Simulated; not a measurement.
**Calculated with an electronic-structure code: K₂HgO₂, settings compared**

Run with:

```bash
dft run input.yaml --threads 1 --pin off --max-ram 2560MiB --backend cpu --events-out ev --progress --plain --runs-dir out
```

Input:

```yaml
crystal:
  lattice:
    - [0.0, 4.135537, 0.0]
    - [4.135537, 0.0, 0.0]
    - [2.067768, 2.067768, -6.897315]
  atoms:
    - { symbol: O, position: [0.136, 0.136, 0.728] }
    - { symbol: O, position: [0.864, 0.864, 0.272] }
    - { symbol: Hg, position: [0.0, 0.0, 0.0] }
    - { symbol: K, position: [0.343, 0.343, 0.314] }
    - { symbol: K, position: [0.657, 0.657, 0.686] }
  symmetry: { tolerance: 0.0003 }
kpoints:
  mp_grid: { grid: [5, 5, 5], shift: [0, 0, 0] }
magnetization:
  spin_polarized: false
scf:
  occupations: { method: gaussian, width: 0.1005 }
hamiltonian:
  pseudopotentials: { kind: paw }
  xc: r2scan
basis:
  ecutwfc: 500
output:
  forces: true
  stress: true
  eigenvalues: true
```

Origin of the cell: a known structure type with other elements, at an estimated volume, so it need not be a known compound.

Output of this run (shortened):

```
Pseudopotentials: kind: paw
Pseudopotential: O, paw, valence charge 6, recommended cutoff 500 eV (meta_gga), O.paw
Pseudopotential: Hg, paw, valence charge 20, recommended cutoff 500 eV (meta_gga), Hg.paw
Pseudopotential: K, paw, valence charge 9, recommended cutoff 500 eV (meta_gga), K.paw
Functional definition: r2SCAN
  exchange = r2scan_x(k0 = k0, k1 = k1, a1 = a1)
  correlation = r2scan_c
Crystal: 5 atoms, lattice volume = 117.962 Å³
Basis set: ecut = 500 eV, 3009 PW (Γ), exchange–correlation on 128×128×240 points (64 copies of the dense FFT grid, shifted against one another)
Bands: 30, of which v1, the nominal top of the filled ones, is band 25 counted from 1 (24 counted from 0)
Symmetry: 16 space group operations
[… 11 lines left out …]
Initial density: superposition of atomic densities (neutral atoms: chi_scale 0, normalization atom), corrected by the library's trained network
Functional: x = r2scan, c = r2scan; τ floored in thin density (d = 2e-4 eV/Å³)
SCF iter   1: F=—  HF=-18050.256831 eV  Δρ=6.37e-3  dr2=5.28e-2  dr2_τ=1.36e-1
SCF iter   2: F=—  HF=-18050.316383 eV  Δρ=3.23e-3  dr2=6.25e-3  dr2_τ=1.55e-3  defer=18
SCF iter   3: F=—  HF=-18050.315886 eV  Δρ=1.11e-3  dr2=1.45e-3  dr2_τ=1.20e-4
SCF iter   4: F=—  HF=-18050.315698 eV  Δρ=4.98e-4  dr2=2.08e-4  dr2_τ=4.45e-5
SCF iter   5: F=—  HF=-18050.315684 eV  Δρ=1.15e-4  dr2=1.46e-5  dr2_τ=1.63e-6
SCF iter   6: F=—  HF=-18050.315694 eV  Δρ=2.33e-5  dr2=6.95e-7  dr2_τ=7.44e-8
SCF iter   7: F=-18050.315694 eV  HF=-18050.315694 eV  Δρ=6.01e-6  dr2=6.09e-8  dr2_τ=2.86e-9
SCF 1 converged in 7 iterations: F = -18050.315694 eV  dr2 = 6.09e-8
SCF converged after 7 iterations
Free energy (F): -18050.315694 eV
Harris-Foulkes:  -18050.315694 eV  (|F-HF|=1.06e-8)
Internal energy: -18050.315694 eV  (E = F + TS)
E sigma→0 (E₀):  -18050.315694 eV
Fermi energy:    6.055439 eV
--- Per-component energies (eV) ---
  E_band       = -817.058977
  E_kinetic    = 1463.502728
  E_local      = -5844.152091  (includes V_loc(G=0)·N_el)
  E_nonlocal   = 192.516532
  E_hartree    = 2385.861669
  E_xc         = -623.873579
  E_vxc        = -876.858595  (∫ρ·V_xc dr)
  E_paw        = -11864.719134  (= ΣΔE_a)
  E_vpaw       = -581.196100  (= ΣTr[D̂ρ^β])
  E_aug_tail   = 0.002247  (compensation charges beyond the density's cutoff)
  E_vtau       = 57.397873  (kinetic-family band-sum trace: ∫τ·v_τ [+ j·A + Jᵃ·Aᵃ] dr)
  E_ewald      = -3758.848886
  E_core_change = -0.605180  (= ΣΔE_core)
  E_smearing   = -0.000000  (= −TS)
  Σ components = -18050.315694   (vs F -18050.315694, Δ=0.00e0)
--- Forces (eV/Å), atoms counted from 1 ---
  atom   1  O      0.000000     0.000000     2.564409
  atom   2  O     -0.000000    -0.000000    -2.564409
  atom   3  Hg     0.000000    -0.000000     0.000000
  atom   4  K     -0.000000    -0.000000    -0.409916
  atom   5  K      0.000000     0.000000     0.409916
  max |Σ_I F_I| component: 5.00e-16 eV/Å
--- Stress (GPa, compression-positive) ---
       -2.728089       0.000000       0.000000
        0.000000      -2.728089       0.000000
        0.000000       0.000000      10.475559
  P = ⅓ Tr σ = 1.6731 GPa (16.731 kbar)
```

The same input was run again with these changes:

1. `scf.algorithm` default → density_mixing
2. `crystal.symmetry` { tolerance: 0.0003 } → { detect: false }
3. `scf.eigensolver.kind` default → davidson; `scf.convergence.dr2_threshold` default → 1.0e-09; `basis.ecutrho_ratio` default → 9
4. `crystal.symmetry` { tolerance: 0.0003 } → { detect: false }; `basis.ecutwfc` 500 → "36.7 Ry"; `basis.ecutrho_ratio` default → 6

```csv
run,end,SCF iterations,P (GPa),max force component (eV/Å),gap on mesh (eV),moment (μB),ΔE(σ→0) (meV/atom)
base,converged,7,1.67,2.564,2.65,–,0
1,converged,7,1.67,2.564,2.65,–,0.00
2,converged,9,1.67,2.564,2.65,–,0.00
3,converged,9,1.67,2.564,2.65,–,0.00
4,converged,7,1.67,2.564,2.65,–,0.01
```

Energies are compared only where functional, datasets, charge and starting cell are the same.

Caveats of the base run: no spin-orbit coupling, though heavy elements are present.

Run 4: the cutoff lies below the datasets' advice.

The base run took 4.8 s on 1 thread of Intel(R) Xeon(R) 6975P-C (Granite Rapids), with other jobs on the host, peak memory 0.69 GiB, from the program's own first density.
